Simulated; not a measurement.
input.yaml

```yaml
crystal:
  lattice:
    - [0.0, 2.420407013, 2.420407013]
    - [2.420407013, 0.0, 2.420407013]
    - [2.420407013, 2.420407013, 0.0]
  atoms:
    - { symbol: Mn, position: [0.125, 0.125, 0.125], spin: 0.531, spin_axis: [0, 0, 1] }
    - { symbol: Mn, position: [0.875, 0.875, 0.875], spin: -0.531, spin_axis: [0, 0, 1] }
hamiltonian:
  xc: lda
  pseudopotentials:
    kind: paw_fr
    paw:
      Mn: "pseudopotentials/Mn.paw"
basis:
  ecutwfc: 420
  fft_grid_basis: typed
kpoints:
  mp_grid: { grid: [11, 11, 11], shift: [0, 0, 0] }
magnetization:
  noncollinear: true
  spin_orbit: true
scf:
  occupations: { method: fermi_dirac, width: 0.05 }
```

Terminal output

```
Warning: the record states the generating functional pbe (its physics header spells it `PBE`), which answers neither for hamiltonian.xc's functional nor for the lda family's — results may be inconsistent (PPs are generated against a specific XC)
Engine: dft, aarch64-unknown-linux-gnu
Pseudopotentials: kind: paw_fr
Pseudopotential: Mn, paw_fr, valence charge 15, recommended cutoff 420 eV (normal) 
Functional definition: SPW92
  exchange = slater_x
  correlation = pw_c
Crystal: 2 atoms, lattice volume = 28.359 Å³
Basis set: ecut = 420 eV, 537 PW (Γ)
Bands: 38, of which v1, the nominal top of the filled ones, is band 30 counted from 1 (29 counted from 0)
Symmetry: 8 space group operations + 8 with time reversal
Magnetic group: BNS 141.556 (UNI 1216), of the structure as read, at distance tolerance 3.0e-5 Å
k-points: 201 of 1331
Projection manifold: j_resolved (fully-relativistic pseudo-atomic orbitals)
Non-local potential: Mn, projectors of the file, l = 0: 3, l = 1: 4, l = 2: 6, l = 3: 2
PAW form: soft (Blöchl's): semilocal exchange-correlation on the pseudo side does not see the compensation charge
PAW frozen core: Mn, regenerated for the run's functional, and the local potential with it (the file was generated under x = pbe(κ = 0.804, μ = 0.2195149727645171), c = pbe(β = 0.06672455060314922))
PAW one-centre angular grid: Mn, 590 points (default); XC on 64 Gauss nodes
Initial density: superposition of atomic densities (chi_scale 0.1, normalization cell)
Starting moments: Σ|m| = 1.062 μB on 2 of 2 sites
Initial wavefunctions: pseudopotential atomic-orbital guess
Functional: x = slater, c = lda
iter 1 solved again at ethr=2.84e-3 eV; its pass at ethr=3.10e-3 eV (dr2=8.53e-1 eV) is discarded
SCF iter   1: F=—  HF=-7680.416917 eV  |F-HF|=—  |Δ(HF+E_count)|=         —  Δρ=6.44e-2  dr2=8.52e-1  dr2_m=7.48e-3  ethr=2.84e-3  |M|=1.56e-16 ∫|m|=9.20e-1 μB  |m|>n=0.0e0 m-floor=2.0e-2 τ_xc=0.0e0  β_m=0.30  ⟨swp⟩=1.1  Hψ=45840  notcnv=0
spin=Noncollinear: Kerker preconditioning applied to the charge; magnetization (m_x, m_y, m_z) channels mix plain (no charge-response kernel on spin).
SCF iter   2: F=—  HF=-7680.270111 eV  |F-HF|=—  |Δ(HF+E_count)|=   1.47e-1  Δρ=4.93e-2  dr2=5.70e-1  dr2_m=3.97e-3  ethr=2.84e-3  |M|=8.97e-17 ∫|m|=9.23e-1 μB  |m|>n=0.0e0 m-floor=5.8e-4 τ_xc=2.6e-21  β_m=0.30  ⟨swp⟩=1.0  Hψ=7638  notcnv=0
SCF iter   3: F=—  HF=-7680.029445 eV  |F-HF|=—  |Δ(HF+E_count)|=   2.41e-1  Δρ=1.17e-2  dr2=3.20e-2  dr2_m=1.56e-3  ethr=1.90e-3  |M|=2.64e-17 ∫|m|=9.35e-1 μB  |m|>n=0.0e0 m-floor=5.8e-4 τ_xc=4.6e-21  β_m=1.00  ⟨swp⟩=2.0  Hψ=12070  notcnv=0
SCF iter   4: F=—  HF=-7680.020577 eV  |F-HF|=—  |Δ(HF+E_count)|=   8.87e-3  Δρ=6.54e-3  dr2=5.82e-3  dr2_m=1.81e-4  ethr=1.07e-4  |M|=3.53e-16 ∫|m|=9.55e-1 μB  |m|>n=0.0e0 m-floor=5.8e-4 τ_xc=1.6e-20  β_m=1.00  ⟨swp⟩=2.0  Hψ=12559  notcnv=0  defer=40
SCF iter   5: F=—  HF=-7680.019929 eV  |F-HF|=—  |Δ(HF+E_count)|=   6.48e-4  Δρ=4.85e-3  dr2=3.29e-3  dr2_m=4.82e-5  ethr=1.94e-5  |M|=1.57e-16 ∫|m|=9.65e-1 μB  |m|>n=0.0e0 m-floor=5.8e-4 τ_xc=1.7e-20  β_m=1.00  ⟨swp⟩=3.0  Hψ=12012  notcnv=0  defer=40
SCF iter   6: F=—  HF=-7680.021761 eV  |F-HF|=—  |Δ(HF+E_count)|=   1.83e-3  Δρ=1.37e-3  dr2=2.26e-4  dr2_m=3.98e-5  ethr=1.10e-5  |M|=1.03e-16 ∫|m|=9.73e-1 μB  |m|>n=0.0e0 m-floor=5.8e-4 τ_xc=1.7e-20  β_m=0.30  ⟨swp⟩=2.0  Hψ=15196  notcnv=0  defer=40
Mixer restart at iter 6: flushing history
spin-set hold released at iteration 6 (site moments contracting): the magnetisation degrees of freedom join the quasi-Newton model from the next iteration; the mixer history was flushed
SCF iter   7: F=—  HF=-7680.021454 eV  |F-HF|=—  |Δ(HF+E_count)|=   3.07e-4  Δρ=1.06e-3  dr2=1.60e-4  dr2_m=4.44e-5  ethr=7.54e-7  |M|=7.56e-17 ∫|m|=9.76e-1 μB  |m|>n=0.0e0 m-floor=5.8e-4 τ_xc=1.7e-20  β_m=0.63  ⟨swp⟩=2.0  Hψ=10084  notcnv=0  defer=40
SCF iter   8: F=—  HF=-7680.021317 eV  |F-HF|=—  |Δ(HF+E_count)|=   1.37e-4  Δρ=9.77e-4  dr2=7.11e-5  dr2_m=6.21e-5  ethr=5.34e-7  |M|=2.88e-16 ∫|m|=9.88e-1 μB  |m|>n=0.0e0 m-floor=5.8e-4 τ_xc=1.6e-20  β_m=0.80  ⟨swp⟩=2.0  Hψ=14642  notcnv=0  defer=40
SCF iter   9: F=—  HF=-7680.021329 eV  |F-HF|=—  |Δ(HF+E_count)|=   1.22e-5  Δρ=9.40e-4  dr2=1.74e-6  dr2_m=5.74e-5  ethr=2.37e-7  |M|=1.43e-16 ∫|m|=9.94e-1 μB  |m|>n=0.0e0 m-floor=5.8e-4 τ_xc=1.7e-20  β_m=0.90  ⟨swp⟩=2.1  Hψ=10852  notcnv=0  defer=40
SCF iter  10: F=—  HF=-7680.021360 eV  |F-HF|=—  |Δ(HF+E_count)|=   3.11e-5  Δρ=8.93e-4  dr2=1.51e-6  dr2_m=5.19e-5  ethr=5.79e-9  |M|=2.56e-16 ∫|m|=1.01e0 μB  |m|>n=0.0e0 m-floor=5.8e-4 τ_xc=1.7e-20  β_m=0.28  ⟨swp⟩=2.2  Hψ=13290  notcnv=0  defer=40
SCF iter  11: F=—  HF=-7680.021380 eV  |F-HF|=—  |Δ(HF+E_count)|=   1.92e-5  Δρ=8.50e-4  dr2=4.12e-7  dr2_m=4.70e-5  ethr=5.04e-9  |M|=1.20e-16 ∫|m|=1.02e0 μB  |m|>n=0.0e0 m-floor=5.8e-4 τ_xc=1.7e-20  β_m=0.14  ⟨swp⟩=2.9  Hψ=13930  notcnv=0  defer=40
SCF iter  12: F=—  HF=-7680.021426 eV  |F-HF|=—  |Δ(HF+E_count)|=   4.66e-5  Δρ=7.17e-4  dr2=5.51e-7  dr2_m=3.34e-5  ethr=1.37e-9  |M|=2.61e-16 ∫|m|=1.04e0 μB  |m|>n=0.0e0 m-floor=5.8e-4 τ_xc=1.8e-20  β_m=0.20  ⟨swp⟩=3.0  Hψ=16194  notcnv=0  defer=40
SCF iter  13: F=—  HF=-7680.021484 eV  |F-HF|=—  |Δ(HF+E_count)|=   5.75e-5  Δρ=4.96e-4  dr2=6.91e-7  dr2_m=1.60e-5  ethr=1.37e-9  |M|=3.49e-16 ∫|m|=1.08e0 μB  |m|>n=0.0e0 m-floor=5.8e-4 τ_xc=1.9e-20  β_m=0.48  ⟨swp⟩=3.0  Hψ=16783  notcnv=0  defer=40
SCF iter  14: F=—  HF=-7680.021537 eV  |F-HF|=—  |Δ(HF+E_count)|=   5.28e-5  Δρ=1.03e-4  dr2=1.85e-7  dr2_m=6.91e-7  ethr=1.37e-9  |M|=1.05e-16 ∫|m|=1.18e0 μB  |m|>n=0.0e0 m-floor=5.8e-4 τ_xc=2.3e-20  β_m=0.73  ⟨swp⟩=4.0  Hψ=22735  notcnv=0  defer=40
SCF iter  15: F=—  HF=-7680.021538 eV  |F-HF|=—  |Δ(HF+E_count)|=   1.51e-6  Δρ=1.47e-5  dr2=2.95e-8  dr2_m=1.23e-8  ethr=3.33e-10  |M|=2.13e-16 ∫|m|=1.16e0 μB  |m|>n=0.0e0 m-floor=5.8e-4 τ_xc=2.2e-20  β_m=0.86  ⟨swp⟩=4.0  Hψ=22227  notcnv=0
SCF iter  16: F=-7680.021538 eV  HF=-7680.021538 eV  |F-HF|=4.40e-10  |Δ(HF+E_count)|=   3.56e-8  Δρ=5.07e-6  dr2=2.31e-9  dr2_m=1.67e-9  ethr=9.82e-11  |M|=1.58e-16 ∫|m|=1.17e0 μB  |m|>n=0.0e0 m-floor=5.8e-4 τ_xc=2.2e-20  ⟨swp⟩=3.0  Hψ=17649  notcnv=0
SCF 1 converged in 16 iterations: F = -7680.021538 eV  dr2 = 2.31e-9
SCF converged after 16 iterations
Magnetization: |M| = 0.0000 μB,  M = (+0.0000, +0.0000, +0.0000) μB
Absolute magnetization: 1.1654 μB (∫|m|, with the PAW one-centre terms)
  site 0: m = (+0.0000, -0.0000, +0.5193) μB, |m| = 0.5193 μB  (R = 0.86 Å)
  site 1: m = (+0.0000, -0.0000, -0.5193) μB, |m| = 0.5193 μB  (R = 0.86 Å)
Free energy (F): -7680.021538 eV
Harris-Foulkes:  -7680.021538 eV  (|F-HF|=4.40e-10)
Internal energy: -7680.009785 eV  (E = F + TS)
E sigma→0 (E₀):  -7680.015662 eV
Entropy (-TS):   -0.011753 eV (-5.876 meV/atom)
Fermi energy:    13.893733 eV
--- Per-component energies (eV) ---
  E_band       = -489.482116
  E_kinetic    = 622.342140
  E_local      = -4240.925265  (includes V_loc(G=0)·N_el)
  E_nonlocal   = 491.341377
  E_hartree    = 1765.041290
  E_xc         = -228.241204
  E_vxc        = -293.765896  (∫ρ·V_xc dr)
  E_paw        = -2484.995963  (= ΣΔE_a)
  E_vpaw       = -598.558206  (= ΣTr[D̂ρ^β])
  E_aug_tail   = -0.000021  (compensation charges beyond the density's cutoff)
  E_ewald      = -3605.343209
  E_core_change = 0.771069  (= ΣΔE_core)
  E_smearing   = -0.011753  (= −TS)
  E_closure    = -0.000000  (closes the sum)
  Σ components = -7680.021538   (vs F -7680.021538, Δ=0.00e0)
```

The run behind this (2 atoms in its input) needed 45 s of wall time on 2 threads of Arm Neoverse V1. The host was shared, and the program was a development build.
